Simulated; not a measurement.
The numbers come from plane-wave PAW DFT: r2SCAN, no spin polarisation, 500 eV, 3×3×3 Γ-centred k points, fermi-dirac occupations (width 0.1 eV). Nothing was relaxed.

Computed maps in the lattice plane spanned by a (left to right, 7.80 Å, 24 points from zero) and b (bottom to top, 7.70 Å, 23 points from zero), 118° apart, at height 0.243 along c. The fields are smooth PAW ones with compensation charges, not the true ones near nuclei.

Valence density. Digits on a logarithmic scale: 0 up to 0.03 e/Å³, each further digit a factor of 1.6, 9 from 1.3 e/Å³ up:
```
344678875310013578876433
346899975310136899986433
468989975200258988986423
579829964101469908975323
689999752002579999853113
689987520002578997631013
567764200002467765310013
455432000002345542100012
222210000000122210000001
000011211000000000000000
001234442100000012332100
013566654200001345554200
136789864200024677765310
368999974200247888875311
579839864101478877875312
689689752003688507874224
789998531014787468863124
688875310025788888641124
566653100025788876420024
444431000124677653200123
333321111123444432111123
333333332211222223333323
333455554210001345655433
```

ELF. Ten even steps from '0' (0.00) to '9' (0.90):
```
013789998500016899997200
037999998500169999997300
279857998300489965897200
699537996101799725996101
899789983004899879983003
899999850005899999861016
899997400014799998620026
888752000003688875100015
554100000000356410000002
000001231000010000000000
000257775100000014653000
015899987400001689987300
279999998500038999998500
699988998400389998999400
899538997101799624998203
998369985005997002997006
998899861018993007993017
899998510038996589960037
677763100038999999600014
233210000017999983000001
010000010002677400010000
000013553000110003552100
000257887300000378885200
```

Task: The cell is CsTlCl3. Which atoms lie within 0.2 Å of this plane, and where (fractions of a and b)?

Result: Cs at (0.65, 0.29), Cl at (0.16, 0.83), Cl at (0.15, 0.33), Cl at (0.67, 0.83). The whole cell:
```yaml
crystal:
  lattice:
    - [7.80247, 0.14681, -0.09575]
    - [-3.77409, 6.70962, 0.02352]
    - [-0.08192, -0.02406, 6.87607]
  atoms:
    - { symbol: Cs, position: [0.64982, 0.29076, 0.24310] }
    - { symbol: Cs, position: [0.30937, 0.65748, 0.75427] }
    - { symbol: Cl, position: [0.16306, 0.83112, 0.26227] }
    - { symbol: Cl, position: [0.32178, 0.17127, 0.74414] }
    - { symbol: Cl, position: [0.14833, 0.33155, 0.25289] }
    - { symbol: Cl, position: [0.84180, 0.15558, 0.74535] }
    - { symbol: Cl, position: [0.67339, 0.83344, 0.22822] }
    - { symbol: Cl, position: [0.85533, 0.65352, 0.75938] }
    - { symbol: Tl, position: [0.01029, 0.99638, 0.00059] }
    - { symbol: Tl, position: [0.99725, 0.00205, 0.47895] }
```

Origin: a known structure type with other elements, at an estimated volume, so it need not be a known compound. Caveats: many states at the Fermi level without spin polarisation, so a magnetic state may lie lower; the k mesh is coarse if the cell is a metal.

The run behind this (10 atoms in its input) needed 3.6 min of wall time on one thread (processor not recorded). The command was `dft run input.yaml --threads 1 --pin off --max-ram 2560MiB --backend cpu --events-out ev --progress --plain --runs-dir out`. The program was a development build.
